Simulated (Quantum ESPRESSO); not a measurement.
Crystal: CuO.

```
CELL_PARAMETERS angstrom
3.17550 0.00000 0.00000
0.00000 3.17550 0.00000
0.00000 0.00000 4.64953
ATOMIC_POSITIONS crystal
Cu 0.00000 0.00000 0.00000
Cu 0.50000 0.50000 0.00000
O 0.50000 0.00000 0.26700
O 0.00000 0.50000 0.73300
```

The cell was built by a generator and needn't be a form met in nature.

Program: Quantum ESPRESSO 7.5. Alike in all runs: task band structure; no spin polarisation; cell as given; k mesh 8 × 8 × 6; smearing fermi-dirac 0.05 eV.

**Question.** Order these runs on this cell by their pressure, lowest first.
A. level PBE; potentials or basis unnamed-code NC SR PBE; cutoff (eV) 1252
B. level LDA; potentials or basis GBRV 1.5 LDA; cutoff (eV) 762; form of the LDA correlation PZ81
C. level PBEsol; potentials or basis GBRV 1.5 PBEsol; cutoff (eV) 762

**Answer.** B (4.6 GPa), C (10.5 GPa), A (16.9 GPa).

Caveats: the run has no spin polarisation; so large a pressure means that the cell lies far from this level's equilibrium, or that cutoff or potentials fall short (some runs).

Wall time of the runs with 4 atoms in the input: PBEsol band structure, 3.2 min; LDA band structure, 3.3 min; PBE band structure, 5.3 min. They ran on one thread of Arm Neoverse V1. Each time covers all that its run computed. The hosts were shared with other jobs, which can slow a run.
